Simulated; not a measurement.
AuCu3-type ScIn3

Level of theory: DFT, PBEsol, scalar-relativistic, no spin polarisation; plane waves to 420 eV with PAW datasets, 8×8×8 k-mesh, Gaussian smearing of 0.05 eV. The datasets are the program's generated set soft_2.

Space group Pm-3m (No. 221). a = 4.453 Å, b = 4.453 Å, c = 4.453 Å, α = 90.00°, β = 90.00°, γ = 90.00°
```tsv
atom	site	symmetry	x	y	z
Sc	1a	m-3m	0.0000	0.0000	0.0000
In	3c	4/mm.m	0.0000	0.5000	0.5000
```

The start was a prototype's sites filled with these elements; the Crystallography Open Database holds the compound in this structure.

Question: Which orbitals carry the states at the Fermi level, and how many states are there?

Answer: Within 0.1 eV of it: Sc 3d 39 %, In 5p 37 %, In 5s 21 % (shares among the projected shells). The density of states at the Fermi level is about 2 states/eV per cell, averaged over 0.3 eV.

Density of states (tetrahedra, averaged over 0.4 eV; states/eV per cell of 4 atoms; energy in eV from the Fermi level):

| E (eV) | DOS |
| --- | --- |
| -5.65 | 1.37 |
| -5.25 | 1.27 |
| -4.85 | 1.30 |
| -4.45 | 1.06 |
| -4.05 | 0.85 |
| -3.65 | 0.98 |
| -3.25 | 1.41 |
| -2.85 | 1.55 |
| -2.45 | 1.68 |
| -2.05 | 2.06 |
| -1.65 | 2.33 |
| -1.25 | 2.37 |
| -0.85 | 1.68 |
| -0.45 | 1.46 |
| -0.05 | 2.02 |
| 0.35 | 1.71 |
| 0.75 | 2.84 |
| 1.15 | 3.17 |
| 1.55 | 6.16 |
| 1.95 | 3.81 |
| 2.35 | 3.57 |
| 2.75 | 3.64 |
| 3.15 | 2.90 |
| 3.55 | 2.11 |
| 3.95 | 2.30 |
| 4.35 | 2.11 |
| 4.75 | 2.62 |
| 5.15 | 2.18 |

Run time: the PBEsol single point behind this (4 atoms in its input) took 14 s of wall time on 4 threads (processor not recorded). The command was `dft run input.yaml --threads 4 --pin off --max-ram 4096MiB --backend cpu --events-out ev --progress --plain --runs-dir out`. The program was a development build.
